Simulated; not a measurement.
## Structure optimisation: caesium, A15

These are results of an electronic-structure code, DFT, PBEsol, plane waves (420 eV) with PAW, scalar-relativistic, not measurements. (PAW data from PBE, frozen cores regenerated.)

k-point mesh 3×3×3, Fermi-Dirac smearing 0.1 eV, no spin polarisation. Cell and atoms relax.

Starting structure:

```
Cs
1.0
     9.59584    0.00000    0.00000
     0.00000    9.59584    0.00000
     0.00000    0.00000    9.59584
Cs
8
Direct
  0.00000 0.00000 0.00000
  0.50000 0.50000 0.50000
  0.25000 0.00000 0.50000
  0.75000 0.00000 0.50000
  0.50000 0.25000 0.00000
  0.50000 0.75000 0.00000
  0.00000 0.50000 0.25000
  0.00000 0.50000 0.75000
```

Q: The pressure at the start is 0.0 GPa. By how much does the volume change?

A: From 110.45 to 110.45 Å³ per atom, 0.0 %. The final cell has a = 9.596 Å.

Q: How much energy does the relaxation gain?

A: 0.0 meV per atom.

The PBEsol relaxation behind this (8 atoms in its input) took 8.2 s of wall time on 4 threads of Arm Neoverse V2, with a peak memory of 1.4 GiB. The host was shared, and the program was a development build.
